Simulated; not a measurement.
# LiCd in the Bh ordering: electron–phonon coupling and resistivity, part 3 of 4

Each step names its level of theory.

So far, coupling constant λ: step 5 (resistivity: q 2×2×1, k 6×6×3, scattering 12×12×8) 0.717; step 6 (k-mesh 9×9×4, q mesh 3×3×2, other occupations) 0.857. Also resistivity at 300 K (μΩ cm): step 5 14.7; step 6 18.5. The relaxed cell has a = 3.106, c = 4.771 Å (conventional setting).

The structure was built from a prototype and need not be the compound's stable phase.

## Step 7: Couplings at the supercell's wavevectors: Gaussian smearing of 0.05 eV

Level of this step: DFT PBE, scalar-relativistic, plane waves, PAW.

Displaced supercells give the couplings at their own wavevectors under any functional, without linear response.

Input file input.yaml:

```yaml
crystal:
  lattice:
    - [3.1062277453, 0.0, 0.0]
    - [-1.5531138727, 2.6900721374, 0.0]
    - [0.0, 0.0, 4.7706103365]
  atoms:
    - { symbol: Cd, position: [0.3333333333, 0.6666666667, 0.25] }
    - { symbol: Li, position: [0.6666666667, 0.3333333333, 0.75] }
kpoints:
  mp_grid: { grid: [10, 10, 5] }
hamiltonian:
  xc: pbe
scf:
  occupations: { method: gaussian, width: 0.05 }
output:
  eigenvalues: true
phonons:
  method: fd
  supercell: [2, 2, 1]
  temperatures: { t_max: 1000, t_step: 50 }
  qpath:
    path:
      - [[0.0, 0.0, 0.0], [0.5, 0.0, 0.0], [0.33333333, 0.33333333, 0.0], [0.0, 0.0, 0.0], [0.0, 0.0, 0.5], [0.5, 0.0, 0.5], [0.33333333, 0.33333333, 0.5], [0.0, 0.0, 0.5]]
      - [[0.5, 0.0, 0.5], [0.5, 0.0, 0.0]]
      - [[0.33333333, 0.33333333, 0.5], [0.33333333, 0.33333333, 0.0]]
    npoints: 10
  commensurate_couplings: { mesh: [12, 12, 8] }
```

Command:

```bash
$ dft run input.yaml --threads 4 --pin off --max-ram 8192MiB --backend cpu --events-out ev --progress --plain --runs-dir out
```

Numbers of over 12 decimals in the logs are rounded to 6 here.

The program printed:

```text
[...]
Crystal: 8 atoms, lattice volume = 159.452 Å³
Basis set: ecut = 420 eV, 3093 PW (Γ), exchange–correlation on 90×90×64 points (8 copies of the dense FFT grid, shifted against one another)
Bands: 64, of which v1, the nominal top of the filled ones, is band 46 counted from 1 (45 counted from 0)
Symmetry: 48 space group operations
k-points: 15 of 125 (time reversal used)
[...]
SCF iter   1: F=—  HF=-33837.826596 eV  |F-HF|=—  |Δ(HF+E_count)|=         —  Δρ=8.65e-8  dr2=6.40e-12  ethr=1.00e-12  ⟨swp⟩=3.0  Hψ=2376  notcnv=0  defer=1
[...]
SCF iter   2: F=-33837.826596 eV  HF=-33837.826596 eV  |F-HF|=2.18e-11  |Δ(HF+E_count)|=  1.46e-11  Δρ=4.91e-8  dr2=2.29e-12  ethr=1.00e-12  ⟨swp⟩=2.9  Hψ=1849  notcnv=0
SCF 1 converged in 2 iterations: F = -33837.826596 eV  dr2 = 2.29e-12
[...]
Crystal: 2 atoms, lattice volume = 39.863 Å³
Basis set: ecut = 420 eV, 759 PW (Γ), exchange–correlation on 48×48×64 points (8 copies of the dense FFT grid, shifted against one another)
Bands: 16, of which v1, the nominal top of the filled ones, is band 12 counted from 1 (11 counted from 0)
Symmetry: 12 space group operations
k-points: 42 of 500 (time reversal used)
[...]
SCF iter   1: F=—  HF=-8459.456472 eV  |F-HF|=—  |Δ(HF+E_count)|=         —  Δρ=9.57e-4  dr2=6.49e-4  ethr=1.77e-3  ⟨swp⟩=6.0  Hψ=3157  notcnv=0
[...]
SCF iter   7: F=-8459.456649 eV  HF=-8459.456649 eV  |F-HF|=3.64e-12  |Δ(HF+E_count)|=  7.28e-11  Δρ=8.69e-8  dr2=1.50e-12  ethr=1.00e-12  ⟨swp⟩=2.4  Hψ=1350  notcnv=0
SCF 2 converged in 7 iterations: F = -8459.456649 eV  dr2 = 1.50e-12
[...]
Symmetry: 2 space group operations
k-points: 39 of 125 (time reversal used)
[...]
SCF iter   7: F=-33837.826587 eV  HF=-33837.826587 eV  |F-HF|=1.46e-11  |Δ(HF+E_count)|=  7.28e-12  Δρ=3.62e-8  dr2=2.61e-12  ethr=1.00e-12  ⟨swp⟩=4.0  Hψ=9286  notcnv=0
SCF 3 converged in 7 iterations: F = -33837.826587 eV  dr2 = 2.61e-12
[...]
Symmetry: 6 space group operations
k-points: 19 of 125 (time reversal used)
[...]
SCF iter   7: F=-33837.826590 eV  HF=-33837.826590 eV  |F-HF|=0.00e0  |Δ(HF+E_count)|=    0.00e0  Δρ=2.36e-8  dr2=8.39e-13  ethr=1.00e-12  ⟨swp⟩=4.8  Hψ=3741  notcnv=0
SCF 4 converged in 7 iterations: F = -33837.826590 eV  dr2 = 8.39e-13
[...]
SCF iter   7: F=-33837.826589 eV  HF=-33837.826589 eV  |F-HF|=2.18e-11  |Δ(HF+E_count)|=  1.46e-11  Δρ=2.43e-8  dr2=6.44e-13  ethr=1.00e-12  ⟨swp⟩=4.1  Hψ=3555  notcnv=0
SCF 5 converged in 7 iterations: F = -33837.826589 eV  dr2 = 6.44e-13
[...]
SCF iter   7: F=-33837.826591 eV  HF=-33837.826591 eV  |F-HF|=7.28e-12  |Δ(HF+E_count)|=  1.46e-11  Δρ=1.95e-8  dr2=4.86e-13  ethr=1.00e-12  ⟨swp⟩=4.3  Hψ=7310  notcnv=0
SCF 6 converged in 7 iterations: F = -33837.826591 eV  dr2 = 4.86e-13
[...]
SCF converged after 2 iterations
Free energy (F): -33837.826596 eV
[...]
Internal energy: -33837.817786 eV  (E = F + TS)
E sigma→0 (E₀):  -33837.822191 eV
Entropy (-TS):   -0.008809 eV (-1.101 meV/atom)
Fermi energy:    8.403910 eV
[...]
--- Band table (eV; the first three rows and the last of 15) ---
  k-point 0: bands = [... 42 lower, 6.7575, 6.7575, 7.3054, 7.3054, 7.3054, 7.6131, 10.8017, 12.5572, ... 14 higher]
  k-point 1: bands = [... 42 lower, 6.9775, 6.9775, 6.9775, 7.3934, 7.3934, 7.3934, 10.9240, 10.9240, ... 14 higher]
  k-point 2: bands = [... 42 lower, 7.3731, 7.3731, 7.3731, 7.8553, 7.8553, 7.8553, 9.1147, 9.1147, ... 14 higher]
  k-point 14: bands = [... 42 lower, 4.6469, 6.7838, 6.7838, 7.6424, 8.1682, 9.5935, 10.4611, 10.8117, ... 14 higher]
--- Phonons: 4 displaced members + reference (amplitude 0.0025 Å, Σ member SCF iterations 28) ---
  symmetry images taken by strict's conditions (phonons.symmetry_images: auto; settled by the electron–phonon couplings asked for (phonons.commensurate_couplings))
  ASR residual: 2.431e-4 → 0.000e0 eV/Å²; symmetrization residual: 5.993e-5 eV/Å²
  largest component of a force at the reference: 1.9e-17 eV/Å
  ASR residual per site (eV/Å²): 2.43e-4 1.19e-4
  Γ frequencies (cm⁻¹): 0.00 0.00 0.00 153.82 153.82 278.76
[...]
--- Electron–phonon couplings at the supercell's wavevectors ---
  state of the undisplaced supercell: not shown to be the lowest
  width 0.032 eV: 0.6790 states/eV per spin and cell of the deck; 1.5 effective pairs of levels carry the sum of the wavevector with the fewest (too few for a mean over the Fermi surface: type a denser kpoints.mp_grid, or phonons.commensurate_couplings.mesh where the run serves it)
[...]
the sum of the mean-square elements of a wavevector's modes changes by up to 43 % from one width to the next
  largest symmetry spillage (the part of a state that a symmetry operation carries out of the states read, times the state's relative weight): 2.6e-15; largest part of a state at the Fermi level at other wavevectors: 2.8e-15; largest part that the displaced supercells' bands leave out of one (if empty, times its weight): 8.0e-7; largest element of a rigid motion over the largest of one site's: 2.3e-5
--- Electron–phonon couplings at the supercell's wavevectors, on the mesh [12, 12, 8] ---
  state of the deck's cell: not shown to be the lowest (behind its own solve no lower one is searched for)
  the Fermi level of this mesh's own levels, counted from the SCF's: -0.0568 eV
[...]
```

Run time: 21 s. Hardware: 4 threads of Arm Neoverse V2, shared host; peak memory 0.71 GiB.

Numbers from this step:

```yaml
zero_point_energy: 0.05924 eV/cell
highest_frequency_solved_or_plainly_interpolated: 300.5 cm⁻¹
debye_temperature_second_moment: 347 K
```

At the supercell's wavevectors; few wavevectors, no converged lambda. Couplings at the supercell's wavevectors:

```tsv
channel	q1	q2	q3	star	mode	omega (meV)	lambda, width 0.032 eV	lambda, width 0.065 eV	<D²> (eV/Å)², width 0.032 eV	<D²> (eV/Å)², width 0.065 eV
1	0	0	0	1	4	19.07	0.12	0.1846	0.01129	0.01766
1	0	0	0	1	5	19.07	0.12	0.1846	0.01129	0.01766
1	0	0	0	1	6	34.56	0.01103	0.005632	0.003408	0.00177
1	0	0.5	0	3	1	4.308	1.183	2.432	1.097	0.9921
1	0	0.5	0	3	2	7.624	0.01164	0.07278	0.04659	0.1282
1	0	0.5	0	3	3	14.25	0.0347	0.07663	0.5206	0.5058
1	0	0.5	0	3	4	26.56	2.44e-4	0.002229	8.20e-4	0.003302
1	0	0.5	0	3	5	35.85	9.68e-5	6.08e-4	5.79e-4	0.001599
1	0	0.5	0	3	6	37.26	0.003676	0.01078	0.02362	0.03048
```

At the supercell's wavevectors; few wavevectors, no converged lambda. The same on a denser k mesh:

```tsv
channel	q1	q2	q3	star	mode	omega (meV)	lambda, width 0.032 eV	lambda, width 0.065 eV	<D²> (eV/Å)², width 0.032 eV	<D²> (eV/Å)², width 0.065 eV
1	0	0	0	1	4	19.07	1.155	0.743	0.06826	0.08486
1	0	0	0	1	5	19.07	1.155	0.743	0.06826	0.08486
1	0	0	0	1	6	34.56	0.02015	0.01369	0.003909	0.005133
1	0	0.5	0	3	1	4.308	0.1069	0.7781	0.05637	0.1568
1	0	0.5	0	3	2	7.624	0.009748	0.1562	0.02219	0.1359
1	0	0.5	0	3	3	14.25	0.1208	0.1809	1.03	0.5899
1	0	0.5	0	3	4	26.56	0.03804	0.1773	0.07282	0.1298
1	0	0.5	0	3	5	35.85	0.01298	0.0523	0.04414	0.06796
1	0	0.5	0	3	6	37.26	0.04775	0.1243	0.1745	0.1736
```

Among the solved wavevectors the lowest mode, translations apart, is 34.7 cm⁻¹, so these are real on this k mesh.

## Step 8: Matrix elements on the k mesh: norm-conserving files, Methfessel–Paxton smearing of 0.3 eV

The exported deformation potentials allow the same Gaussian double-delta sums that other programs print.

This step: DFT PBE, scalar-relativistic, plane waves, norm-conserving pseudopotentials.

input.yaml, the sections that differ from step 7:

```yaml
kpoints:
  mp_grid: { grid: [12, 12, 6] }
hamiltonian:
  xc: pbe
  pseudopotentials: { kind: nc }
scf:
  occupations: { method: methfessel_paxton, width: 0.3 }
  n_extra_bands: 14
phonons:
  method: dfpt
  qmesh: [3, 3, 2]
  temperatures: { t_max: 1000, t_step: 50 }
  qpath:
    path:
      - [[0.0, 0.0, 0.0], [0.5, 0.0, 0.0], [0.33333333, 0.33333333, 0.0], [0.0, 0.0, 0.0], [0.0, 0.0, 0.5], [0.5, 0.0, 0.5], [0.33333333, 0.33333333, 0.5], [0.0, 0.0, 0.5]]
      - [[0.5, 0.0, 0.5], [0.5, 0.0, 0.0]]
      - [[0.33333333, 0.33333333, 0.5], [0.33333333, 0.33333333, 0.0]]
    npoints: 10
  electron_phonon_deformation_potentials: { window_half_width: 2.5 }
# crystal, output: as in step 7
```

The program printed:

```text
scf.n_extra_bands = 14 over 12 filled bands (N_el = 23.0): the run solves 26 bands
Engine: dft, aarch64-unknown-linux-gnu
Pseudopotentials: kind: nc
Pseudopotential: Cd, nc, valence charge 20, recommended cutoff 1071 eV (normal), Cd.nc.paw
Pseudopotential: Li, nc, valence charge 3, recommended cutoff 1034.032677 eV (normal), Li.nc.paw
Functional definition: PBE
  parameter kappa = 0.804
  parameter beta = 0.066725
  exchange = pbe_x(kappa = kappa, mu = beta*pi^2/3)
  correlation = pbe_c(beta = beta)
Crystal: 2 atoms, lattice volume = 39.863 Å³
Basis set: ecut = 1071 eV, 3187 PW (Γ), exchange–correlation on 72×72×108 points (8 copies of the dense FFT grid, shifted against one another)
Bands: 26, of which v1, the nominal top of the filled ones, is band 12 counted from 1 (11 counted from 0)
Symmetry: 12 space group operations
k-points: 76 of 864 (time reversal used)
Non-local potential: Cd, projectors of the file, l = 0: 2, l = 1: 2, l = 2: 2, l = 3: 1
Non-local potential: Li, projectors of the file, l = 0: 2, l = 1: 2
Initial density: superposition of atomic densities (chi_scale 0.1, normalization cell, long waves kept (reshape's long-wave potential 0.00 eV rms))
Initial wavefunctions: pseudopotential atomic-orbital guess
Functional: x = pbe(κ = 0.804, μ = 0.219515), c = pbe(β = 0.066725)
SCF iter   1: F=—  HF=-4964.979683 eV  |F-HF|=—  |Δ(HF+E_count)|=         —  Δρ=4.01e-2  dr2=1.79e0  ethr=3.10e-3  ⟨swp⟩=6.3  Hψ=10890  notcnv=0  defer=143
preconditioner: auto → none  [metal: Δε(μ)=0.005 eV  Ē_g=20.064 eV  σ=0.300 eV  W_gap=0.01  n_scr=8 (ndim 8)  ℏωp=21.2 eV  f_vac=0.000  D(μ)=0.82/eV (n_scr^D=2)  sad-step TF]
SCF iter   2: F=—  HF=-4964.630375 eV  |F-HF|=—  |Δ(HF+E_count)|=   3.49e-1  S|Δr|=    0.00e0  Δρ=2.22e-2  dr2=6.77e-1  ethr=3.10e-3  ⟨swp⟩=1.2  Hψ=2619  notcnv=0  defer=193
SCF iter   3: F=—  HF=-4964.437993 eV  |F-HF|=—  |Δ(HF+E_count)|=   1.92e-1  S|Δr|=    0.00e0  Δρ=1.04e-2  dr2=6.19e-2  ethr=2.94e-3  ⟨swp⟩=1.7  Hψ=2677  notcnv=0  defer=493
SCF iter   4: F=—  HF=-4964.416136 eV  |F-HF|=—  |Δ(HF+E_count)|=   2.19e-2  S|Δr|=    0.00e0  Δρ=1.96e-3  dr2=1.07e-3  ethr=2.69e-4  ⟨swp⟩=2.4  Hψ=2793  notcnv=0  defer=488
SCF iter   5: F=—  HF=-4964.416052 eV  |F-HF|=—  |Δ(HF+E_count)|=   8.39e-5  S|Δr|=    0.00e0  Δρ=5.34e-4  dr2=1.09e-4  ethr=4.63e-6  ⟨swp⟩=2.6  Hψ=2406  notcnv=0  defer=496
SCF iter   6: F=—  HF=-4964.416004 eV  |F-HF|=—  |Δ(HF+E_count)|=   4.81e-5  S|Δr|=    0.00e0  Δρ=9.73e-5  dr2=1.78e-6  ethr=4.72e-7  ⟨swp⟩=1.5  Hψ=1660  notcnv=0  defer=496
SCF iter   7: F=—  HF=-4964.416037 eV  |F-HF|=—  |Δ(HF+E_count)|=   3.30e-5  S|Δr|=    0.00e0  Δρ=1.78e-5  dr2=5.75e-8  ethr=7.73e-9  ⟨swp⟩=2.6  Hψ=2494  notcnv=0  defer=508
SCF iter   8: F=—  HF=-4964.416037 eV  |F-HF|=—  |Δ(HF+E_count)|=   2.20e-8  S|Δr|=    0.00e0  Δρ=2.30e-6  dr2=1.02e-9  ethr=2.50e-10  ⟨swp⟩=2.4  Hψ=2421  notcnv=0  defer=508
SCF iter   9: F=—  HF=-4964.416037 eV  |F-HF|=—  |Δ(HF+E_count)|=  5.37e-11  S|Δr|=    0.00e0  Δρ=3.96e-7  dr2=2.14e-11  ethr=4.43e-12  ⟨swp⟩=2.2  Hψ=2361  notcnv=0  defer=508
SCF iter  10: F=-4964.416037 eV  HF=-4964.416037 eV  |F-HF|=0.00e0  |Δ(HF+E_count)|=  9.09e-12  S|Δr|=    0.00e0  Δρ=8.21e-8  dr2=1.45e-12  ethr=1.00e-12  ⟨swp⟩=16.7  Hψ=14456  notcnv=0
SCF 1 converged in 10 iterations: F = -4964.416037 eV  dr2 = 1.45e-12
phonons: the bands overlap, so this run is a metal and interpolates without the dipole-dipole term. If the crystal is really an insulator or semiconductor, its LO-TO splitting is missing
NSCF: frozen V_eff on 76 k-points
WARN: eigensolver did not converge (k=0): 1 band(s) unlocked after 20 sweeps at ethr=2.03e-12 eV (storage-precision floor; scheduled 1.00e-12 eV) (lowest unlocked band 25, counted from 0; max residual 4.05e-5 eV among the unlocked bands, 4.05e-5 eV over every band; other slots of this pass that fall short are told together in one closing line; warning suppressed until the next SCF loop or pass starts)
WARN: eigensolver did not converge in 10 slots of this pass, the one above among them; of largest residual over every band (k=18): 1 band(s) unlocked (lowest unlocked band 25, counted from 0; max residual 7.12e-4 eV among the unlocked bands, 7.12e-4 eV over every band); of lowest unlocked band (k=0): band 25
NSCF: frozen V_eff on 76 k-points
DFPT response loops at q = (0, 0, 0) (fractional): preconditioner auto → Kerker (q_TF=auto, 2.489 Å⁻¹) (partly filled bands, converged f_vac=0.000); β = 1.00, the filter's whole step (`scf.mixing.beta` (0.50) is not read by the response loops under this deck's `scf.mixing.preconditioner`; to damp them name `kerker` or `kerker_dos`, under which they read `scf.mixing.beta`, and type it under 1.00, their step now; both keys bind the ground state too); Anderson in place of MSR1; while a model of the screening serves, it and β = 1 on shorter waves in the place of filter and β
NSCF: frozen V_eff on 76 k-points
DFPT response loops at q = (0, 0, -0.5) (fractional): mixed as the last ones told, above
DFPT response loops at q = (0, 0.333333, 0) (fractional): mixed as the last ones told, above
```

Wall time 2.2 min (4 threads); peak memory 2.9 GiB.

The run was cut off at its time limit.

The program's message: “Warning: RAYON_NUM_THREADS=4 ignored (pool sized by the plan → 4); use --threads N
Output fold”

The run did not finish in the time allowed, so it gives no couplings or resistivity.

(Part 3 of 4 ends here.)

[Logs are printed without paths, hosts, clocks, repeated set-up lines and the standing remarks that a program may print on its own settings, such as how far it seeks lower states.]

[Hosts, paths, dates, database ids (printed as entryN), source tags and the programs' standing remarks are cut or masked in the printed files.]
